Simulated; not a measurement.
Theory: DFT PBE, scalar-relativistic, plane waves, PAW. All cells share a 420 eV cutoff and Γ-centred k meshes spaced about 0.3 Å⁻¹ or finer (0.25 for metals, 2π included). Collinear spin where magnetic atoms keep a moment.

Relaxed structures of InMoSe3, with energies over the first row. Coordination counts Se atoms around In and Mo (those within 1.25 times the shortest such distance or 1.15 times the sum of covalent radii, 1.27 where that leaves under three; a plus sign parts nearer from farther groups; the shortest distance is added where it exceeds 1.18 times the sum of covalent radii).

| # | form | sites | V (Å³/atom) | coordination | ΔE (meV/atom) | moments |
| --- | --- | --- | --- | --- | --- | --- |
| 1 | P-6m2 | In 2g; Mo 2h; Se 2h, 2g, 2g | 27.4 | In 3, Mo 6 | 0 | no moments |
| 2 | hexagonal perovskite (2H) type, P6_3/mmc | In 2d; Mo 2a; Se 6h | 25.6 | In 12 from 3.5 Å, Mo 6 | 194 | ferromagnetic moments up to 0.7 μB |

A further structure, relaxed alike (ferromagnetic moments up to 0.6 μB):

```xyz
5
Lattice="4.7858 0.0000 0.0000 0.0000 4.7858 0.0000 0.0000 0.0000 6.2220" Properties=species:S:1:pos:R:3 pbc="T T T"
In    0.0000    0.0000    1.2129
Mo    2.3929    2.3929    3.8516
Se    2.3929    2.3929    6.1320
Se    0.0000    2.3929    3.0127
Se    2.3929    0.0000    3.0127
```

**Question.** Where does it fall in the ranking, and at what energy?

**Answer.** It is the highest, 287 meV/atom above row 1, with space group P4mm (No. 99) and 28.5 Å³/atom. Counting Se atoms around In and Mo, this cell has In 4+4, Mo 1+4 and row 1 has In 3, Mo 6. Around In lie 4 Se at 2.99 Å and 4 Se at 3.63 Å; around Mo lie 1 Se at 2.28 Å and 4 Se at 2.54 Å; Se on a site of symmetry 4mm is surrounded by 1 Mo at 2.28 Å; Se on a site of symmetry 2mm is surrounded by 2 Mo at 2.54 Å and 2 In at 2.99 Å.

No dispersion correction is applied, so the spacing and binding between layers, chains or molecules are poorly described (P-6m2, P4mm), and this can change margins and order among such cells. The magnetic state reached may not be the lowest. Trial moments fell under 0.15 μB along the way in P-6m2; another start might hold them. With atoms moved at random, row 1 came back. Row 2 and the further cell had no clear such test and can be saddle points. Some structure types and database cells were kept out of the candidates from the start, so a known form may be missing.

Run times: 4 of the runs behind this (PBE cell relaxation; inputs of 5 to 10 atoms) needed 3.1 to 15 min of wall time each, on one thread of AMD EPYC 7R43 (Zen 3). Launch command: `dft run input.yaml --threads 1 --pin off --max-ram 2560MiB --backend cpu --events-out ev --progress --plain --runs-dir out`. The hosts were shared, and the program was a development build.
